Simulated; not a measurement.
Level of theory: DFT PBE, scalar-relativistic, plane waves, PAW. Several structures of La2Nb3 from a search were relaxed, and the powder pattern of one of them was computed from 10° to 70° in 2θ (λ = 1.5406 Å).

Cu Kα1 powder pattern (kinematic, no thermal factors).
| 2θ (°) | relative intensity |
| --- | --- |
| 25.22 | 45 |
| 28.63 | 51 |
| 29.56 | 42 |
| 30.62 | 100 |
| 32.31 | 36 |
| 32.56 | 16 |
| 38.52 | 81 |
| 39.03 | 27 |
| 39.15 | 21 |
| 40.07 | 26 |
| 41.62 | 2 |
| 42.41 | 35 |
| 45.00 | 18 |
| 49.11 | 3 |
| 49.99 | 75 |
| 50.50 | 10 |
| 51.77 | 7 |
| 53.77 | 8 |
| 54.21 | 2 |
| 54.27 | 6 |
| 55.41 | 9 |
| 55.67 | 4 |
| 59.28 | 15 |
| 60.23 | 2 |
| 61.36 | 9 |
| 62.51 | 27 |
| 63.55 | 1 |
| 63.75 | 12 |
| 64.73 | 5 |
| 65.44 | 6 |
| 67.62 | 8 |
| 68.19 | 19 |
| 68.99 | 5 |
| 69.08 | 2 |
| 69.70 | 5 |

Question: Which structure gives it?
A.

```
La Nb
1.0
     3.52870   -5.83470    0.00000
     3.52870    5.83470    0.00000
     0.00000    0.00000    3.11525
La Nb
2 3
Cartesian
  1.7643 2.9173 0.0000
  1.7643 -2.9173 0.0000
  3.5287 0.0000 1.5576
  1.2594 0.0000 0.0000
  5.7980 0.0000 0.0000
```

B.

```
La Nb
1.0
     7.25743    0.00000    0.00000
     0.00000    5.50949    0.00000
    -3.53215    0.00000    6.50989
La Nb
4 6
Direct
  0.48077 0.00000 0.95925
  0.51743 0.00000 0.48111
  0.99256 0.00000 0.48183
  0.00350 0.00000 0.00116
  0.62296 0.50000 0.87566
  0.27538 0.50000 0.44551
  0.17900 0.50000 0.73720
  0.38361 0.50000 0.14967
  0.81096 0.50000 0.27877
  0.73384 0.50000 0.58983
```

C.

```
La Nb
1.0
     7.47723    0.00000    0.00000
    -3.73862    6.47547    0.00000
     0.00000    0.00000    5.47403
La Nb
4 6
Cartesian
  3.7386 0.0000 0.0000
  -1.8693 3.2377 0.0000
  1.8693 3.2377 0.0000
  0.0000 0.0000 0.0000
  -1.3818 5.1148 2.9526
  0.0000 2.7214 2.9526
  1.3818 5.1148 2.9526
  5.1204 1.3607 2.5215
  2.3568 1.3607 2.5215
  3.7386 3.7541 2.5215
```

D.

```
La Nb
1.0
     5.26408    0.00000    0.00000
    -2.63204    4.55883    0.00000
     0.00000    0.00000    5.61623
La Nb
2 3
Direct
  0.00000 0.00000 0.00000
  0.33333 0.66667 0.50000
  0.66667 0.33333 0.28912
  0.66667 0.33333 0.71088
  0.00000 0.00000 0.50000
```

Answer: A. Its strongest line, at 2θ = 30.62°, has d = λ/(2 sin θ) = 2.917 Å and is the (0 4 0) reflection of the conventional Cmmm cell with a = 7.057 Å, b = 11.669 Å, c = 3.115 Å. The others have their strongest lines at 32.1° (P-3m1); 32.4° (Pm); 34.0° (P-6m2). In energy it lies 212 meV/atom above the lowest of those shown.

These are computed cells and needn't be stable.

Timing: 4 of the runs behind this (PBE cell relaxation; inputs of 5 to 10 atoms) took 79 s to 10 min of wall time each, on 1 to 4 threads of Arm Neoverse V1. Launch command of the longest: `dft run input.yaml --threads 4 --pin off --max-ram 10240MiB --backend cpu --events-out ev --progress --plain --runs-dir out`. The hosts were shared, and the program was a development build.
